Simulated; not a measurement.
# Structure search for TaAl3O

Level of theory: DFT PBE, scalar-relativistic, plane waves, PAW. Settings: cutoff 420 eV, Γ-centred meshes spaced at most about 0.3 Å⁻¹, and about 0.25 Å⁻¹ or finer for metals (2π included), Gaussian smearing. Spin is collinear in cells that carry moments; the others ran without spin or lost their moments.

Formation energies are uncorrected and refer to the elements' standard structures at the same level (O₂ as a molecule).

All energies are static (0 K, no zero-point motion). The comparison covers the computed candidates alone. Spin–orbit coupling, which can matter for Ta, is left out. Another magnetic order may lie lower.

Invented guesses were relaxed alike, and ends that match in structure, energy and magnetic state were merged. ΔE counts from the first row. Coordination counts Al or Ta atoms around O (for each partner element, those within 1.25 times its shortest distance or 1.15 times the sum of covalent radii, where it is the nearest in units of that sum or under 1.3; the shortest distance is added where it exceeds 1.18 times the sum of covalent radii). The ends were matched against large subsets of the Crystallography Open Database and the Materials Project, so a missing match doesn't prove that a structure is unreported.

| # | reached from | type and space group | atoms | Å³/atom | coordination | ΔE (meV/atom) | gap on mesh (eV) | moments | in databases |
| --- | --- | --- | --- | --- | --- | --- | --- | --- | --- |
| 1 | Nd3InC type (Pm-3m) | antiperovskite, Pm-3m (No. 221) | 5 | 13.8 | O 6 | 0 | 0.00 | none | no match |
| 2 | random cell | P6/mmm (No. 191) | 5 | 21.0 | O 2 | 199 | 0.00 | none | no match |
| 3 | random cell | P-6m2 (No. 187) | 5 | 16.7 | O 3 | 312 | 0.00 | none | no match |
| 4 | random cell | R-3m (No. 166) | 5 | 20.5 | O 6 from 2.5 Å | 1347 | 0.00 | none | no match |
| 5 | NaWO3 type (Pm-3m) | antiperovskite, Pm-3m (No. 221) | 5 | 26.9 | O 8 from 4.4 Å | 1927 | 0.00 | parallel, 1.4 μB | no match |

The lowest: Space group Pm-3m (No. 221), cubic, a = 4.099 Å. Ta is surrounded by 12 Al at 2.90 Å; around Al lie 2 O at 2.05 Å, 4 Ta at 2.90 Å and 8 Al at 2.90 Å; O has 6 Al at 2.05 Å. Its energy over the elements is −0.58 eV/atom. A negative formation energy is needed for stability but isn't enough: competing phases decide. An observed structure of this formula, if there is one, may be missing.

```
Ta Al O
1.0
     4.09932    0.00000    0.00000
     0.00000    4.09932    0.00000
     0.00000    0.00000    4.09932
Ta Al O
1 3 1
Direct
  0.50000 0.50000 0.50000
  0.00000 0.00000 0.50000
  0.50000 0.00000 0.00000
  0.00000 0.50000 0.00000
  0.00000 0.00000 0.00000
```

The second: Space group P6/mmm (No. 191), hexagonal, a = 5.608 Å, c = 3.850 Å. Ta has 2 O at 1.92 Å and 6 Al at 2.80 Å; Al has 4 Al at 2.80 Å and 2 Ta at 2.80 Å; O is surrounded by 2 Ta at 1.92 Å. Counting Al or Ta atoms around O, the first has O 6 and the second has O 2. Shaken at random and relaxed again, row 1 came back. Cells without such a test can be saddle points.

```
CELL_PARAMETERS angstrom
5.60761 0.00000 0.00000
-2.80381 4.85634 0.00000
0.00000 0.00000 3.84988
ATOMIC_POSITIONS crystal
Ta 0.00000 0.00000 0.50000
Al 0.50000 0.00000 0.50000
Al 0.00000 0.50000 0.50000
Al 0.50000 0.50000 0.50000
O 0.00000 0.00000 0.00000
```

Some structure types and database cells were kept out of the candidates from the start, so a known form may be missing.
